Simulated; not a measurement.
## Tl3ICl2 polymorphs, one row open

Computed with DFT PBE, scalar-relativistic, plane waves, PAW. Settings: cutoff 420 eV, Γ-centred meshes spaced at most about 0.3 Å⁻¹ (2π included), Gaussian smearing. No spin polarisation.

All energies are static (0 K, no zero-point motion). Rows are sorted by volume; energies count from the lowest form computed. Coordination counts Cl or I atoms around Tl (for each partner element, those within 1.25 times its shortest distance or 1.15 times the sum of covalent radii, where it is the nearest in units of that sum or under 1.3; the shortest distance is added where it is long for a bond; a slash parts the counts of unlike sites).

```
row    form    source  atoms                               coordination  V (Å³/atom)  gap on mesh (eV)  ΔE (meV/atom)
  1  P4/mmm  invented      6               Tl 4 from 3.6 Å/8 from 3.4 Å         32.8              1.79             55
  2    P3m1  invented      6               Tl 3 from 3.5 Å/6 from 3.3 Å         37.9              2.12              ?
  3   P-3m1  invented      6               Tl 3 from 3.5 Å/6 from 3.3 Å         38.0              2.28              0
  4   P-4m2  invented      6             Tl 4 from 3.4 Å/1+4 from 2.9 Å         39.0              1.56             60
  5    P4mm  invented      6  Tl 4 from 3.4 Å/5 from 2.9 Å/5 from 3.1 Å         42.2              2.51             44
```

The cell of row 2:

```cif
data_structure
_symmetry_space_group_name_H-M 'P3m1'
_symmetry_Int_Tables_number 156
_cell_length_a 4.6124
_cell_length_b 4.6124
_cell_length_c 12.3536
_cell_angle_alpha 90.000
_cell_angle_beta 90.000
_cell_angle_gamma 120.000
_cell_volume 227.61
loop_
_atom_site_label
_atom_site_type_symbol
_atom_site_symmetry_multiplicity
_atom_site_Wyckoff_symbol
_atom_site_fract_x
_atom_site_fract_y
_atom_site_fract_z
_atom_site_occupancy
Tl1 Tl 1 c 0.66667 0.33333 0.28879 1
Tl2 Tl 1 c 0.66667 0.33333 0.66286 1
Tl3 Tl 1 c 0.66667 0.33333 0.97689 1
I1 I 1 b 0.33333 0.66667 0.47672 1
Cl1 Cl 1 a 0.00000 0.00000 0.13552 1
Cl2 Cl 1 b 0.33333 0.66667 0.82272 1
```

**Question.** Estimate the missing energy, and say where the row ranks.

**Answer.** 21 meV/atom, which puts it above row 3 and below row 5. The shortest distance is 3.27 Å (Tl–Cl) in row 2 and 3.28 Å (Tl–Cl) in the lowest form (row 3).

An observed structure of this formula, if there is one, may be missing.

Weakly bound directions are ill-defined at this level, which has no dispersion term (P4mm, P-4m2), and this can change margins and order among such cells. Spin–orbit coupling, which can matter for I and Tl, is left out. Kohn–Sham gaps at this level usually fall short of measured ones. The missing spin–orbit coupling can work the other way here. Cells relaxed within their symmetry can be saddle points. Some candidate types were left out of the draw beforehand, so a known form may be missing.
